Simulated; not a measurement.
Level of theory: DFT PBE, scalar-relativistic, plane waves, PAW. Settings: cutoff 420 eV, Γ-centred meshes spaced at most about 0.3 Å⁻¹, and about 0.25 Å⁻¹ or finer for metals (2π included), Gaussian smearing. No spin polarisation.

These are static total energies at zero pressure.

Task: Order these relaxed structures of CaZr by energy, lowest first, with the energy over the lowest of them.
A.

```cif
data_structure
_symmetry_space_group_name_H-M 'P2_13'
_symmetry_Int_Tables_number 198
_cell_length_a 6.1296
_cell_length_b 6.1296
_cell_length_c 6.1296
_cell_angle_alpha 90.000
_cell_angle_beta 90.000
_cell_angle_gamma 90.000
_cell_volume 230.31
loop_
_atom_site_label
_atom_site_type_symbol
_atom_site_symmetry_multiplicity
_atom_site_Wyckoff_symbol
_atom_site_fract_x
_atom_site_fract_y
_atom_site_fract_z
_atom_site_occupancy
Ca1 Ca 4 a 0.84780 0.84780 0.84780 1
Zr1 Zr 4 a 0.14588 0.14588 0.14588 1
```

B.

```cif
data_structure
_symmetry_space_group_name_H-M 'Fm-3m'
_symmetry_Int_Tables_number 225
_cell_length_a 6.2675
_cell_length_b 6.2675
_cell_length_c 6.2675
_cell_angle_alpha 90.000
_cell_angle_beta 90.000
_cell_angle_gamma 90.000
_cell_volume 246.19
loop_
_atom_site_label
_atom_site_type_symbol
_atom_site_symmetry_multiplicity
_atom_site_Wyckoff_symbol
_atom_site_fract_x
_atom_site_fract_y
_atom_site_fract_z
_atom_site_occupancy
Ca1 Ca 4 b 0.50000 0.00000 0.00000 1
Zr1 Zr 4 a 0.00000 0.00000 0.00000 1
```

C.

```cif
data_structure
_symmetry_space_group_name_H-M 'P4/mmm'
_symmetry_Int_Tables_number 123
_cell_length_a 3.2663
_cell_length_b 3.2663
_cell_length_c 5.3136
_cell_angle_alpha 90.000
_cell_angle_beta 90.000
_cell_angle_gamma 90.000
_cell_volume 56.69
loop_
_atom_site_label
_atom_site_type_symbol
_atom_site_symmetry_multiplicity
_atom_site_Wyckoff_symbol
_atom_site_fract_x
_atom_site_fract_y
_atom_site_fract_z
_atom_site_occupancy
Ca1 Ca 1 d 0.50000 0.50000 0.50000 1
Zr1 Zr 1 a 0.00000 0.00000 0.00000 1
```

Result: C (0 meV/atom), A (170 meV/atom), B (881 meV/atom). Forms: C CuAu (L1_0) type, P4/mmm; A FeSi (B20) type, P2_13; B rock salt type, Fm-3m. Counting all near atoms (those within 1.25 times the shortest distance at each site; a plus sign parts nearer from farther groups): C has Ca 12, Zr 12; A has Ca 7+6, Zr 7+6; B has Ca 6, Zr 6. All come from invented guesses. The lowest form computed isn't among them: it has Ca and Zr ordered on hcp sites, space group P-6m2 (No. 187), 28.3 Å³/atom and lies 77 meV/atom below the best shown. Even the lowest of the cells shown lies +0.47 eV/atom against the elements.

Cells relaxed within their symmetry can be saddle points. Some candidate types were left out of the draw beforehand, so a known form may be missing.
